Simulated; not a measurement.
The elements of this relaxed trial crystal are hidden behind letters.

```
lattice vectors (Å)
   3.6436    0.0000    0.0000
  -1.8218    3.1554    0.0000
   0.0000    0.0000   11.0438
fractional positions
X 0.0000 0.0000 0.0000
Z 0.3333 0.6667 0.6656
Z 0.6667 0.3333 0.3344
Q 0.3333 0.6667 0.1173
Q 0.6667 0.3333 0.8827
Q 0.0000 0.0000 0.5000
```

The calculation used DFT PBE, scalar-relativistic, plane waves, PAW. The final run on the 6-atom cell used 420 eV, a Γ-centred 12×12×4 mesh, 0.10 eV smearing and collinear spin.

| Item | Value |
| --- | --- |
| Space group | P-3m1 (No. 164) |
| Conventional cell | a = 3.644 Å, c = 11.044 Å |
| Volume per atom | 21.16 Å³ |
| Density | 4.93 g/cm³ |
| Energy over the elements | −0.50 eV/atom |
| Gap on the 12×12×4 mesh of the 6-atom cell | 0 eV (a metal) |
| Net moment per atom | 0.27 μB |

Energies are uncorrected and count from the elements' standard states at the same level.

Q: X is a d-block element of period 4, Z is a p-block element of period 5 and Q is a p-block element of period 3. Which elements are they?

A: X = V, Z = In, Q = S, so the formula is VIn2S3. Density times volume gives a mean mass of 4.93 × 21.16/1.6605 = 62.8 u per atom, and this set has 62.8 u. V has 6 S at 2.47 Å; In has 3 S at 2.79 Å, 3 S at 3.19 Å and 6 In at 3.64 Å; S on a site of symmetry 3m has 3 V at 2.47 Å and 3 In at 3.19 Å; 1 more site not described. Other sets within the hints have nearly the same mass, so mass alone doesn't settle it; this one was computed.

No Hubbard U is applied to the 3d shell of V. The magnetic state reached may not be the lowest. Symmetry constrained the relaxation, so the result can be a saddle point. Another cell of the same search, in C2/m, lies 53 meV/atom lower, so this cell isn't the stable form at this level.

Run times: 3 of the runs behind this (PBE cell relaxation; inputs of 6 to 12 atoms) needed 18 s to 15 min of wall time each, on one thread of Intel Xeon Platinum 8488C (Sapphire Rapids). Launch command: `dft run input.yaml --threads 1 --pin off --max-ram 2560MiB --backend cpu --events-out ev --progress --plain --runs-dir out`. The hosts were shared, so the times are rough. The program was a development build.
